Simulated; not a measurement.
These are results of an electronic-structure code, DFT PBE, scalar-relativistic, plane waves, PAW, not measurements. All cells share a 420 eV cutoff and Γ-centred k meshes spaced at most about 0.3 Å⁻¹ (about 0.25 or finer for metals, 2π included). Spin is collinear in cells that carry moments; the others ran without spin or lost their moments.

These are static total energies at zero pressure.

Question: Which of these relaxed structures of ScAl4N is the lowest in energy?
A.
(no moments)
```xyz
6
Lattice="0.0000 3.7071 3.7071 3.7071 0.0000 3.7071 3.7071 3.7071 0.0000" Properties=species:S:1:pos:R:3 pbc="T T T"
Sc    1.8536    1.8536    1.8536
Al    6.4946    6.4946    6.4946
Al    4.6269    6.4946    4.6269
Al    4.6269    4.6269    6.4946
Al    6.4946    4.6269    4.6269
N     3.7071    3.7071    3.7071
```

B.
(no moments)
```xyz
6
Lattice="6.4637 0.0000 0.0000 -3.2319 5.5978 0.0000 0.0000 0.0000 2.8037" Properties=species:S:1:pos:R:3 pbc="T T T"
Sc    3.2319    1.8659    0.0000
Al    0.0000    3.7318    0.0000
Al    1.9150    4.8375    1.4019
Al   -1.9150    4.8375    1.4019
Al    0.0000    1.5206    1.4019
N     0.0000    0.0000    0.0000
```

C.
(parallel moments up to 0.9 μB, with smaller opposite ones on Sc)
```xyz
6
Lattice="5.0915 0.0000 0.0000 -2.5458 4.4094 0.0000 0.0000 0.0000 5.1399" Properties=species:S:1:pos:R:3 pbc="T T T"
Al    0.0000    2.9396    0.0000
Al    1.2781    3.6775    2.5700
Al   -1.2781    3.6775    2.5700
Al    0.0000    1.4638    2.5700
Sc    0.0000    0.0000    0.0000
N     2.5458    1.4698    0.0000
```

D.
(no moments)
```xyz
6
Lattice="0.0000 4.0109 4.0109 4.0109 0.0000 4.0109 4.0109 4.0109 0.0000" Properties=species:S:1:pos:R:3 pbc="T T T"
Sc    6.0164    6.0164    6.0164
Al    1.0844    2.9265    2.9265
Al    2.9265    1.0844    2.9265
Al    2.9265    2.9265    1.0844
Al    1.0844    1.0844    1.0844
N     0.0000    0.0000    0.0000
```

E.
(no moments)
```xyz
6
Lattice="2.6810 1.5479 3.9675 -2.6810 1.5479 3.9675 0.0000 -3.0958 3.9675" Properties=species:S:1:pos:R:3 pbc="T T T"
Sc    0.0000    0.0000    0.0291
Al   -1.3205    0.7624    6.6317
Al    0.0000   -1.5248    6.6317
Al    1.3205    0.7624    6.6317
Al    0.0000    0.0000    9.0352
N     0.0000    0.0000    3.7725
```

Answer: E. The next of these, B, lies 62 meV/atom higher. Forms: E R3m; B P-6m2; D F-43m; A F-43m; C P-6m2. All come from invented guesses.

The magnetic state reached may not be the lowest. Cells relaxed within their symmetry can be saddle points. Some types were kept out of the candidates beforehand, so the set may lack a known form.
